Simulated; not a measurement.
## Sn2S3 at a changed volume: ³³S NMR of the central transition

Cell: a COD entry, relaxed with PBE at fixed cell and then changed (volume scaled by 1.02, ions relaxed).

```yaml
crystal:
  lattice:
    - [8.92270, 0.00000, 0.00000]
    - [0.00000, 3.77182, 0.00000]
    - [0.00000, 0.00000, 14.11285]
  atoms:
    - { symbol: Sn, position: [0.16549, 0.25000, 0.94825] }
    - { symbol: Sn, position: [0.83451, 0.75000, 0.05175] }
    - { symbol: Sn, position: [0.66549, 0.25000, 0.55175] }
    - { symbol: Sn, position: [0.33451, 0.75000, 0.44825] }
    - { symbol: Sn, position: [0.48649, 0.75000, 0.83127] }
    - { symbol: Sn, position: [0.51351, 0.25000, 0.16873] }
    - { symbol: Sn, position: [0.98649, 0.75000, 0.66873] }
    - { symbol: Sn, position: [0.01351, 0.25000, 0.33127] }
    - { symbol: S, position: [0.28787, 0.25000, 0.78707] }
    - { symbol: S, position: [0.71213, 0.75000, 0.21293] }
    - { symbol: S, position: [0.78787, 0.25000, 0.71293] }
    - { symbol: S, position: [0.21213, 0.75000, 0.28707] }
    - { symbol: S, position: [0.98142, 0.75000, 0.89245] }
    - { symbol: S, position: [0.01858, 0.25000, 0.10755] }
    - { symbol: S, position: [0.48142, 0.75000, 0.60755] }
    - { symbol: S, position: [0.51858, 0.25000, 0.39245] }
    - { symbol: S, position: [0.34086, 0.75000, 0.00555] }
    - { symbol: S, position: [0.65914, 0.25000, 0.99445] }
    - { symbol: S, position: [0.84086, 0.75000, 0.49445] }
    - { symbol: S, position: [0.15914, 0.25000, 0.50555] }
```

Sites (sets of like atoms) are named by element and the number of their first atom in this list.

Level of theory: DFT, PBE, plane waves and PAW, scalar-relativistic, 420 eV cutoff, Γ-centred 4×9×3 k-points, Fermi–Dirac smearing 0.02 eV.

³³S has I = 3/2 and Q = -69.40 mb (Pyykkö 2018); at 21.1 T its Larmor frequency is ν₀ = 69.0 MHz. Only the quadrupole interaction is simulated: positions count from each site's isotropic chemical shift, and shift anisotropy, dipolar and J coupling are left out.

Question: Simulate the second-order pattern (static powder, Gaussian broadening 7 kHz) of site S9 (3 Sn at 2.52–2.66 Å).

Answer: The calculation gives C_Q = -8.97 MHz and η = 0.16, so ν_Q = 4.49 MHz and the centre of gravity lies at -426 ppm (-29.4 kHz).

```tsv
offset (kHz)	height
-122.4	0
-114.0	21
-105.6	57
-97.2	66
-88.9	83
-80.5	100
-72.1	75
-63.7	62
-55.4	56
-47.0	52
-38.6	50
-30.2	48
-21.8	47
-13.5	47
-5.1	46
3.3	39
11.7	38
20.0	42
28.4	47
36.8	58
45.2	87
53.6	80
61.9	23
70.3	0
```

Without spin–orbit coupling (the program notes it for Sn) the gradients can shift by some per cent, and by up to a factor of two, as the program warns.

Timing: the run behind this (20 atoms in its input) needed 1.8 min of wall time on 4 threads of Arm Neoverse V1, with a peak memory of 2.2 GiB. Launch command: `dft run input.yaml --threads 4 --pin off --max-ram 8192MiB --backend cpu --events-out ev --progress --plain --runs-dir out`. The host was shared, and the program was a development build.
